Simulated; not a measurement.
CdO, 4H polytype, relaxed with r2SCAN. Space group P6_3mc (No. 186), hexagonal; a = 3.608 Å, c = 11.569 Å in the conventional setting, 16.30 Å³ an atom. Cd has 4 O at 2.19–2.21 Å; Cd has 4 O at 2.19–2.20 Å; O has 4 Cd at 2.19–2.21 Å; O has 4 Cd at 2.19–2.20 Å.

```
CELL_PARAMETERS angstrom
3.60809 0.00000 0.00000
-1.80405 3.12470 0.00000
0.00000 0.00000 11.56938
ATOMIC_POSITIONS crystal
Cd 0.00000 0.00000 0.99836
Cd 0.33333 0.66667 0.24863
Cd 0.00000 0.00000 0.49836
Cd 0.66667 0.33333 0.74863
O 0.00000 0.00000 0.18926
O 0.33333 0.66667 0.43875
O 0.00000 0.00000 0.68926
O 0.66667 0.33333 0.93875
```

3 runs of the program on this cell differ in the functional (and in the settings that go with it). Levels are in eV from each run's valence top; v1 is the last filled band, c1 the first empty one.

Run A, mean stress +0.2 GPa (compression positive):
```
point     v2     v1    c1    c2
    Γ   0.00   0.00  1.04  3.47
    M  -0.82  -0.77  5.90  6.08
    K  -1.31  -1.10  7.78  7.78
    A  -0.10  -0.10  2.04  2.04
```

Run B, mean stress 0.0 GPa (compression positive):
```
point     v2     v1    c1    c2
    Γ   0.00   0.00  0.10  2.49
    M  -0.77  -0.72  4.84  5.08
    K  -1.22  -1.04  6.61  6.63
    A  -0.09  -0.09  1.20  1.20
```

Run C, mean stress +3.7 GPa (compression positive):
```
point     v2     v1    c1    c2
    Γ  -0.04   0.00  0.00  2.15
    M  -0.75  -0.72  4.34  4.62
    K  -1.20  -1.02  6.04  6.12
    A  -0.09  -0.09  0.95  0.95
```

Problem. Match the runs to PBE, r2SCAN, HSE06.

Solution. A is HSE06, B is r2SCAN, C is PBE. In order of the gap: PBE 0, r2SCAN 0.10, HSE06 1.04 eV.

Note: simulated data, non-magnetic, for a generated structure that need not be the stable one.

The runs are scalar-relativistic, without spin-orbit coupling.

The program warns that its thresholds are loose for a hybrid's stress.

Gaps or overlaps of about a tenth of an eV are at the limit of these meshes: between the points read a gap can be smaller or closed.

The meshes of the hybrids are coarse, so their gaps aren't converged to the digits shown.

Wall-clock times with 8 atoms in the input: PBE band structure, 20 s on 2 threads; r2SCAN single point, 21 s on 2 threads; PBE relaxation, 73 s on 2 threads; r2SCAN relaxation, 78 s on 2 threads; HSE06 single point, 2.4 min on one NVIDIA H100 GPU, with 2 threads. They ran on 2 threads of AMD EPYC 7R13 (Zen 3), plus one NVIDIA H100 GPU for one of the runs. The times give a sense of scale, and aren't a controlled comparison. The hosts were shared, so the times are rough. The program was a development build.
